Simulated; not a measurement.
## Ru and Pt on the sites of fcc: ordering energies of Ru₂Pt

Level of theory: DFT PBE, scalar-relativistic, plane waves, PAW. All cells share a 420 eV cutoff and Γ-centred k meshes spaced at most about 0.3 Å⁻¹ (about 0.25 or finer for metals, 2π included). No spin polarisation.

Temperature and zero-point effects are left out. Each row is a relaxed arrangement of Ru and Pt on shared sites of the fcc type. The column n gives the unlike atoms among the 12 nearest shared sites, averaged over those sites; energies count from the lowest row.

```json
{"row": "1", "space group": "P-3m1 (No. 164)", "source": "invented", "atoms": "3", "n (of 12)": "4.00", "V (Å³/atom)": "14.44", "gap on mesh (eV)": "0", "ΔE (meV/atom)": "?"}
{"row": "2", "space group": "I4/mmm (No. 139)", "source": "invented", "atoms": "3", "n (of 12)": "5.33", "V (Å³/atom)": "14.40", "gap on mesh (eV)": "0", "ΔE (meV/atom)": "0.0"}
{"row": "3", "space group": "Immm (No. 71)", "source": "invented", "atoms": "3", "n (of 12)": "6.67", "V (Å³/atom)": "14.39", "gap on mesh (eV)": "0", "ΔE (meV/atom)": "23.5"}
```

The cell of row 1:

```
Ru Pt
1.0
     2.72711    0.00000    0.00000
    -1.36356    2.36175    0.00000
     0.00000    0.00000    6.72691
Ru Pt
2 1
Direct
  0.66667 0.33333 0.65287
  0.33333 0.66667 0.34713
  0.00000 0.00000 0.00000
```

**Question.** Estimate the missing energy, and say where the row ranks.

**Answer.** 36.1 meV/atom, above row 3, the highest. The count n alone doesn't order these rows. Row 1: Around Ru lie 9 Ru at 2.59–2.73 Å and 3 Pt at 2.82 Å; around Pt lie 6 Pt at 2.73 Å and 6 Ru at 2.82 Å.

For metals, differences of a few meV/atom aren't resolved. Spin–orbit coupling, which can matter for Pt, is left out. The best arrangement computed on the hcp type lies 36 meV/atom higher than the lowest row. Only small cells were tried; in real samples the shared sites are often disordered. Some types were kept out of the candidates beforehand, so the set may lack a known form.
